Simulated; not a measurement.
MoSe₂ built on the 3R-MoS2 prototype, relaxed with r2SCAN+rVV10: 4 runs, each a calculation of independent-particle optics. The symmetry is R3m (No. 160, trigonal); conventional cell a = 3.308 Å, c = 19.599 Å, 20.64 Å³ an atom. Mo is surrounded by 6 Se at 2.53 Å; Se is surrounded by 3 Mo at 2.53 Å. The calculation is spin-unpolarised, and the structure need not be a phase that has been made.

```xyz
3
Lattice="1.6542 0.9550 6.5331 -1.6542 0.9550 6.5331 0.0000 -1.9101 6.5331" Properties=species:S:1:pos:R:3 pbc="T T T"
Mo    0.0000    0.0000   -0.0004
Se    0.0000    0.0000    8.1892
Se    0.0000    0.0000    4.8775
```

On meshes this coarse, single peaks can be features of the mesh. No local fields, no excitons; the zone sum runs over the cells of the mesh, and ε∞ includes the bands left out of the spectrum. Up to four peaks are listed, those above 15 % of the tallest and inside the complete range; the four can differ from row to row. Rows marked drawn have settings drawn at random (some not listed).

```
functional  k mesh  broadening (eV)    scissors (eV)  range (eV)  settings  direct gap on the mesh before scissors (eV)  ε∞ xx  ε∞ yy  ε∞ zz  complete up to (eV)  tallest peaks of mean ε₂ (eV)
    r2SCAN   8×8×8              0.1             0.00        0–12    chosen                                         1.81  16.09  16.09  10.03                 12.0            2.85 3.85 4.20 4.90
       PBE   8×8×8              0.1  0.44 (to HSE06)        0–12    chosen                                         1.70  15.48  15.48  10.16                 12.0            2.80 3.15 4.35 4.95
       PBE   6×6×6             0.03             1.00        0–30     drawn                                         1.46  13.59  13.59   9.28                 30.0            2.60 3.80 5.00 5.60
```

**Question.** Estimate from these rows what the further settings give.
```tsv
functional	k mesh	broadening (eV)	scissors (eV)	range (eV)	settings
PBE	8×8×8	0.1	0.00	0–12	chosen
```

**Answer.**
```csv
functional,k mesh,broadening (eV),scissors (eV),range (eV),settings,direct gap on the mesh before scissors (eV),ε∞ xx,ε∞ yy,ε∞ zz,complete up to (eV),tallest peaks of mean ε₂ (eV)
PBE,8×8×8,0.1,0.00,0–12,chosen,1.70,17.48,17.48,11.02,12.0,2.35 2.75 3.95 4.55
```

The fundamental gap is indirect (1.00 eV with PBE on 8×8×8); the table holds the direct one.

The runs are scalar-relativistic, without spin-orbit coupling.

Run times: 4 timed runs behind this (inputs of 3 atoms) took 69 s to 2.7 min of wall time each, on 4 threads of Arm Neoverse V1. Launch command: `dft run input.yaml --threads 4 --pin off --max-ram 3686MiB --backend cpu --events-out ev --progress --plain --runs-dir out`. The hosts were shared, so the times are rough. The program was a development build.
